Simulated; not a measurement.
CaHCl, a strained cell with displaced atoms

```yaml
crystal:
  lattice:
    - [3.70880, -0.03519, -0.01809]
    - [-0.03519, 3.68747, -0.01466]
    - [-0.03222, -0.02611, 6.66619]
  atoms:
    - { symbol: Ca, position: [0.05522, 0.48835, 0.14527] }
    - { symbol: Ca, position: [0.55185, 0.00793, 0.85796] }
    - { symbol: H, position: [0.00104, 0.96169, 0.99390] }
    - { symbol: H, position: [0.49325, 0.45225, 0.99431] }
    - { symbol: Cl, position: [0.04247, 0.44907, 0.68174] }
    - { symbol: Cl, position: [0.49432, 0.98175, 0.28562] }
```

Level: PBE, no spin polarisation; 420 eV; 5×5×3 (shifted by 0, 0, 0.5 steps) mesh; fermi-dirac occupations (width 0.0567 eV); the program, fixed geometry.

What does the stress say?

The pressure is 14.2 GPa (compression positive), so with the atoms held at these fractions the cell would first expand; the forces are large, so a full relaxation may end otherwise. The principal stresses 11.8, 14.3, 16.3 GPa differ, so its shape would change too.

Where is the largest force?

The largest is on Ca2: 3.15 eV/Å, components (-1.20, -1.65, -2.40). It makes 141° with the line to a nearest neighbour, H4 at 1.88 Å, pointing away from it.

What is the formation energy?

-1.26 eV an atom against the elements' usual phases (free molecules for gases, crystals otherwise, with no correction for O₂ or N₂), so it is bound against them; other compounds may still compete. Relaxing would lower it.

What is the band gap?

The gap on the k mesh is 4.19 eV; the mesh may miss the band edges, so the true gap of this level can be smaller.

Describe some of the short contacts.

Ca–H at 1.88 Å: least valence density 0.40 e/Å³ and ELF 0.23 there. Cl–Ca at 2.58 Å: least valence density 0.27 e/Å³ and ELF 0.13 there, a closed-shell (ionic or weak) contact. Cl–H at 2.61 Å: least valence density 0.16 e/Å³ and ELF 0.16 there, a closed-shell (ionic or weak) contact. These are pseudo-fields; inside the PAW spheres they differ from the all-electron ones.

Origin: a strained cell with displaced atoms, so it need not be a known compound. Caveats: an odd or shifted mesh can miss the band edges, so this level's true gap may be smaller; atoms or cell far from equilibrium.

Run time: the run behind this (6 atoms in its input) took 12 s of wall time on 2 threads (processor not recorded). The program was a development build.
